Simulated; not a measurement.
input.yaml

```yaml
crystal:
  lattice:
    - [-1.9406377226, 1.9406377226, 1.9406377226]
    - [1.9406377226, -1.9406377226, 1.9406377226]
    - [1.9406377226, 1.9406377226, -1.9406377226]
  atoms:
    - { symbol: Tb, position: [0.0, 0.0, 0.0], spin: 5.928 }
hamiltonian:
  xc: pbesol
  pseudopotentials:
    kind: paw
    paw:
      Tb: "pseudopotentials/Tb.paw"
basis:
  ecutwfc: 420
  fft_grid_basis: typed
kpoints:
  mp_grid: { grid: [15, 15, 15], shift: [0, 0, 0] }
magnetization:
  spin_polarized: true
scf:
  occupations: { method: fermi_dirac, width: 0.05 }
output:
  write_density: true
  write_potential: true
  elf: true
  volumetric_format: npy
```

Terminal output

```
Warning: the record states the generating functional pbe (its physics header spells it `PBE`), which answers neither for hamiltonian.xc's functional nor for the pbesol family's — results may be inconsistent (PPs are generated against a specific XC)
Warning: where this run starts from atoms, the 4f shell of Tb (site 0, from 0) starts with a moment of 5.55 μB, by Hund's first rule and in the place of the 5.93 μB that the deck gives it, the electrons of either spin spread evenly over its orbitals. The first iterations hold it so, then one of them chooses the order of the orbitals in the run's own bands; that SCF has its whole band count from the start. To start from spheres of the given moment, with no order chosen, type scf.initial_density.shell_occupations: []
Engine: dft, x86_64-unknown-linux-gnu
Pseudopotentials: kind: paw
Pseudopotential: Tb, paw, valence charge 19, recommended cutoff 420 eV (normal) 
Functional definition: PBEsol
  exchange = pbesol_x
  correlation = pbesol_c
Crystal: 1 atoms, lattice volume = 29.234 Å³
Basis set: ecut = 420 eV, 603 PW (Γ)
Bands: 17, of which v1, the nominal top of the filled ones, is band 10 counted from 1 (9 counted from 0)
Symmetry: 48 space group operations
Space group: Im-3m (ITA 229), of the structure as read, at distance tolerance 3.1e-5 Å
Magnetic group: BNS 229.140 (UNI 1642), of the structure as read, at distance tolerance 3.1e-5 Å
k-points: 120 of 3375
Non-local potential: Tb, projectors of the file, l = 0: 3, l = 1: 2, l = 2: 2, l = 3: 3
PAW form: soft (Blöchl's): semilocal exchange-correlation on the pseudo side does not see the compensation charge
PAW frozen core: Tb, regenerated for the run's functional, and the local potential with it (the file was generated under x = pbe(κ = 0.804, μ = 0.2195149727645171), c = pbe(β = 0.06672455060314922))
PAW one-centre angular grid: Tb, 590 points (default); XC on 64 Gauss nodes
Initial density: superposition of atomic densities (chi_scale 0.1, normalization cell)
Initial wavefunctions: pseudopotential atomic-orbital guess
Functional: x = pbesol(κ = 0.804, μ = 0.12345679012345678), c = pbesol(β = 0.046)
SCF iter   1: F=—  HF=-9838.522233 eV  |F-HF|=—  |Δ(HF+E_count)|=         —  Δρ=3.75e-2 (↑6.26e-3 ↓3.75e-2)  dr2=4.35e-1  dr2_m=8.30e-2  M=5.671 μB ∫|m|=5.691 μB  β_m=0.30  ethr=3.10e-3  ⟨swp⟩=5.9  Hψ=20147  notcnv=0  defer=32
spin=Collinear: Kerker preconditioning applied to the charge; magnetization (m = ρ↑ − ρ↓) channel mixes plain (no charge-response kernel on spin).
SCF iter   2: F=—  HF=-9837.930165 eV  |F-HF|=—  |Δ(HF+E_count)|=   5.92e-1  Δρ=2.79e-2 (↑5.45e-3 ↓2.79e-2)  dr2=2.02e-1  dr2_m=6.29e-2  M=5.694 μB ∫|m|=5.712 μB  β_m=0.64  ethr=2.29e-3  ⟨swp⟩=2.9  Hψ=8704  notcnv=0  defer=59
SCF iter   3: F=—  HF=-9837.890319 eV  |F-HF|=—  |Δ(HF+E_count)|=   3.98e-2  Δρ=1.83e-2 (↑7.05e-3 ↓1.83e-2)  dr2=1.69e-1  dr2_m=9.19e-3  M=5.798 μB ∫|m|=5.822 μB  β_m=0.55  ethr=1.06e-3  ⟨swp⟩=3.5  Hψ=8444  notcnv=0  defer=64
SCF iter   4: F=—  HF=-9837.080614 eV  |F-HF|=—  |Δ(HF+E_count)|=   8.10e-1  Δρ=3.64e-3 (↑2.13e-3 ↓3.64e-3)  dr2=5.67e-3  dr2_m=1.39e-3  M=5.858 μB ∫|m|=5.872 μB  β_m=0.77  ethr=8.88e-4  ⟨swp⟩=3.2  Hψ=10252  notcnv=0  defer=64
SCF iter   5: F=—  HF=-9837.000125 eV  |F-HF|=—  |Δ(HF+E_count)|=         —  Δρ=7.60e-3 (↑1.08e-3 ↓7.60e-3)  dr2=2.70e-3  dr2_m=3.86e-3  M=5.923 μB ∫|m|=5.924 μB  β_m=0.77  ethr=2.98e-5  ⟨swp⟩=2.4  Hψ=9562  notcnv=0  defer=45
Mixer restart at iter 5: flushing history
iteration 5: the lowest order of the open f orbitals that was found in this iteration's bands is taken; no other order was found there
SCF iter   6: F=—  HF=-9837.048166 eV  |F-HF|=—  |Δ(HF+E_count)|=         —  Δρ=2.02e-2 (↑3.37e-3 ↓2.02e-2)  dr2=9.00e-2  dr2_m=2.81e-2  M=6.098 μB ∫|m|=6.098 μB  β_m=0.77  ethr=1.42e-5  ⟨swp⟩=2.8  Hψ=8208  notcnv=0  defer=36
Mixer restart at iter 6: flushing history
SCF iter   7: F=—  HF=-9837.066143 eV  |F-HF|=—  |Δ(HF+E_count)|=         —  Δρ=9.68e-3 (↑6.78e-3 ↓9.68e-3)  dr2=5.10e-2  dr2_m=7.37e-4  M=6.063 μB ∫|m|=6.063 μB  β_m=0.77  ethr=1.42e-5  ⟨swp⟩=4.2  Hψ=13518  notcnv=0  defer=36
Mixer restart at iter 7: flushing history
SCF iter   8: F=—  HF=-9837.097150 eV  |F-HF|=—  |Δ(HF+E_count)|=   3.10e-2  Δρ=8.84e-3 (↑8.84e-3 ↓5.73e-3)  dr2=4.53e-2  dr2_m=7.18e-4  M=6.073 μB ∫|m|=6.073 μB  β_m=0.55  ethr=1.42e-5  ⟨swp⟩=4.0  Hψ=15456  notcnv=0  defer=31
SCF iter   9: F=—  HF=-9837.041776 eV  |F-HF|=—  |Δ(HF+E_count)|=   5.54e-2  Δρ=2.22e-3 (↑7.22e-4 ↓2.22e-3)  dr2=3.79e-4  dr2_m=5.59e-4  M=6.063 μB ∫|m|=6.063 μB  β_m=0.79  ethr=1.42e-5  ⟨swp⟩=3.7  Hψ=13075  notcnv=0  defer=30
SCF iter  10: F=—  HF=-9837.043829 eV  |F-HF|=—  |Δ(HF+E_count)|=   2.05e-3  Δρ=2.43e-3 (↑2.92e-4 ↓2.43e-3)  dr2=1.07e-3  dr2_m=4.81e-4  M=6.054 μB ∫|m|=6.054 μB  β_m=0.44  ethr=2.00e-6  ⟨swp⟩=2.2  Hψ=6288  notcnv=0  defer=30
SCF iter  11: F=—  HF=-9837.047030 eV  |F-HF|=—  |Δ(HF+E_count)|=   3.20e-3  Δρ=6.20e-4 (↑1.93e-4 ↓6.20e-4)  dr2=4.57e-5  dr2_m=3.55e-5  M=6.023 μB ∫|m|=6.023 μB  β_m=0.71  ethr=2.00e-6  ⟨swp⟩=2.7  Hψ=7728  notcnv=0  defer=30
SCF iter  12: F=—  HF=-9837.047529 eV  |F-HF|=—  |Δ(HF+E_count)|=   4.99e-4  Δρ=2.39e-4 (↑1.89e-4 ↓2.39e-4)  dr2=5.27e-6  dr2_m=1.06e-5  M=6.009 μB ∫|m|=6.009 μB  β_m=0.86  ethr=2.41e-7  ⟨swp⟩=2.8  Hψ=8519  notcnv=0  defer=30
SCF iter  13: F=—  HF=-9837.047615 eV  |F-HF|=—  |Δ(HF+E_count)|=   8.58e-5  Δρ=6.02e-5 (↑6.02e-5 ↓5.50e-5)  dr2=2.40e-7  dr2_m=8.15e-7  M=5.996 μB ∫|m|=5.996 μB  β_m=0.93  ethr=2.78e-8  ⟨swp⟩=3.3  Hψ=9564  notcnv=0  defer=30
SCF iter  14: F=—  HF=-9837.047619 eV  |F-HF|=—  |Δ(HF+E_count)|=   4.08e-6  Δρ=4.06e-5 (↑3.24e-5 ↓4.06e-5)  dr2=2.70e-7  dr2_m=2.51e-7  M=5.994 μB ∫|m|=5.994 μB  β_m=0.96  ethr=1.26e-9  ⟨swp⟩=2.5  Hψ=6764  notcnv=0  defer=30
SCF iter  15: F=—  HF=-9837.047621 eV  |F-HF|=—  |Δ(HF+E_count)|=   2.09e-6  Δρ=1.07e-5 (↑2.98e-6 ↓1.07e-5)  dr2=4.16e-8  dr2_m=5.31e-9  M=5.991 μB ∫|m|=5.991 μB  β_m=0.98  ethr=1.26e-9  ⟨swp⟩=3.0  Hψ=8027  notcnv=0  defer=30
SCF iter  16: F=-9837.047621 eV  HF=-9837.047621 eV  |F-HF|=5.90e-9  |Δ(HF+E_count)|=   5.45e-8  Δρ=3.61e-6 (↑9.05e-7 ↓3.61e-6)  dr2=5.67e-9  dr2_m=6.53e-10  M=5.991 μB ∫|m|=5.991 μB  ethr=2.19e-10  ⟨swp⟩=2.6  Hψ=15556  notcnv=0
SCF 1 converged in 16 iterations: F = -9837.047621 eV  dr2 = 5.67e-9
SCF converged after 16 iterations
Magnetization: 5.9909 μB (12.4954 up, 6.5046 down)
Absolute magnetization: 5.9909 μB (∫|ρ↑−ρ↓|, with the PAW one-centre terms)
Spin contamination: 0.0844 ħ² per cell (⟨S²⟩ above its minimum at these occupations)
Per-site moments (μB) at R_I (Å): [(5.923951152519046, 1.3865292930340323)]
Free energy (F): -9837.047621 eV
Harris-Foulkes:  -9837.047621 eV  (|F-HF|=5.90e-9)
Internal energy: -9836.982106 eV  (E = F + TS)
E sigma→0 (E₀):  -9837.014864 eV
Entropy (-TS):   -0.065515 eV (-65.515 meV/atom)
Fermi energy:    13.609987 eV
--- Per-component energies (eV) ---
  E_band       = 6.300981
  E_kinetic    = 355.098284
  E_local      = -2721.499142  (includes V_loc(G=0)·N_el)
  E_nonlocal   = 666.767116
  E_hartree    = 1097.451268
  E_xc         = -188.331122
  E_vxc        = -205.098795  (∫ρ·V_xc dr)
  E_paw        = -6610.156544  (= ΣΔE_a)
  E_vpaw       = -283.873809  (= ΣTr[D̂ρ^β])
  E_aug_tail   = -0.000005  (compensation charges beyond the density's cutoff)
  E_ewald      = -2437.050098
  E_core_change = 0.738136  (= ΣΔE_core)
  E_smearing   = -0.065515  (= −TS)
  E_closure    = -0.000000  (closes the sum)
  Σ components = -9837.047621   (vs F -9837.047621, Δ=0.00e0)
--- Band table (eV; the first three rows and the last of 240) ---
  k-point 0 ↑: bands = ["-32.4824", "-8.6475", "-8.6475", "-8.6475", "8.4522", "9.4758", "9.4758", "9.4758", "9.5419", "9.6097", "9.6097", "9.6097", "15.3427", "15.3427", "15.3427", "17.7816", "17.7816"]
  k-point 1 ↑: bands = ["-32.4782", "-8.6924", "-8.6610", "-8.6478", "8.5982", "9.4708", "9.4736", "9.4739", "9.5346", "9.6120", "9.6130", "9.6147", "15.2394", "15.3082", "15.4968", "17.6111", "17.7832"]
  k-point 2 ↑: bands = ["-32.4663", "-8.8172", "-8.6990", "-8.6488", "9.0144", "9.4570", "9.4655", "9.4666", "9.5185", "9.6194", "9.6234", "9.6289", "14.9654", "15.1478", "15.9497", "17.3292", "17.8007"]
  k-point 119 ↓: bands = ["-29.7338", "-7.4826", "-7.4725", "-7.4725", "12.0711", "12.0980", "13.8603", "13.8603", "13.8705", "13.9567", "13.9585", "13.9585", "13.9985", "20.3038", "20.3038", "21.0577", "21.1085"]
```

Command:

```sh
dft run input.yaml --threads 4 --pin off --max-ram 8192MiB --backend cpu --events-out ev --progress --plain --runs-dir out
```

On 4 threads of Intel(R) Xeon(R) Processor @ 2.50GHz (Skylake/Cascade Lake) (shared host) this took about 100 s of wall time and 91 s of CPU time, with 0.42 GiB at the peak.

With an open f shell the SCF can settle in more than one state.
